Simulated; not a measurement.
Theory: DFT PBE, scalar-relativistic, plane waves, PAW. All cells share a 420 eV cutoff and Γ-centred k meshes spaced at most about 0.3 Å⁻¹ (about 0.25 or finer for metals, 2π included). No spin polarisation.

Each guess is relaxed in cell and atoms at zero pressure, on a coarse mesh first where it starts far from rest and then on a converged one. The steps can't lower the symmetry of the start, but it can rise. Energies are static (0 K, no zero-point motion).

Two unrelaxed guesses for Ge2BiP3:

A.

```yaml
crystal:
  lattice:
    - [6.33924, 0.00000, 0.00000]
    - [-3.16962, 5.48994, 0.00000]
    - [0.00000, 0.00000, 3.67310]
  atoms:
    - { symbol: Ge, position: [0.66667, 0.33333, 0.00000] }
    - { symbol: Ge, position: [0.33333, 0.66667, 0.00000] }
    - { symbol: Bi, position: [0.00000, 0.00000, 0.00000] }
    - { symbol: P, position: [0.50000, 0.00000, 0.50000] }
    - { symbol: P, position: [0.00000, 0.50000, 0.50000] }
    - { symbol: P, position: [0.50000, 0.50000, 0.50000] }
```

B.

```yaml
crystal:
  lattice:
    - [4.64423, 0.00000, 0.00000]
    - [-2.32211, 4.02202, 0.00000]
    - [0.00000, 0.00000, 5.68799]
  atoms:
    - { symbol: Ge, position: [0.66667, 0.33333, 0.33333] }
    - { symbol: Ge, position: [0.33333, 0.66667, 0.66667] }
    - { symbol: Bi, position: [0.00000, 0.00000, 0.00000] }
    - { symbol: P, position: [0.66667, 0.33333, 0.83333] }
    - { symbol: P, position: [0.33333, 0.66667, 0.16667] }
    - { symbol: P, position: [0.00000, 0.00000, 0.50000] }
```

Task: Where do they end, and which end is lower?

Result: B ends lower, by 92 meV/atom. A: P6/mmm at 21.3 Å³/atom → P6/mmm at 20.6 Å³/atom; B: P-3m1 at 17.7 Å³/atom → P-3m1 at 19.6 Å³/atom. The shortest distance is 2.52 Å (Ge–P) in the end of A and 2.55 Å (Ge–P) in the end of B. End of A. Conventional cell: a = 6.499 Å, c = 3.379 Å. Ge has 6 P at 2.52 Å, 2 Ge at 3.38 Å, 3 Ge at 3.75 Å and 3 Bi at 3.75 Å; Bi has 2 Bi at 3.38 Å, 12 P at 3.66 Å and 6 Ge at 3.75 Å; P is surrounded by 4 Ge at 2.52 Å, 6 P at 3.25–3.38 Å and 4 Bi at 3.66 Å. End of B. Conventional cell: a = 4.663 Å, c = 6.246 Å. Ge is surrounded by 1 P at 2.55 Å, 6 P at 2.82–2.83 Å, 3 Ge at 3.17 Å and 3 Bi at 3.53 Å; Bi is surrounded by 8 P at 3.04–3.12 Å and 6 Ge at 3.53 Å; P on a site of symmetry 3m is surrounded by 1 Ge at 2.55 Å, 3 Ge at 2.83 Å, 3 Bi at 3.04 Å and 3 P at 3.19 Å; 1 more site not described.

Ends held by symmetry can be saddle points. Even the lowest of the cells shown lies +0.44 eV/atom against the elements. Spin–orbit coupling, which can matter for Bi, is left out. Some structure types and database cells were kept out of the candidates from the start, so a known form may be missing.
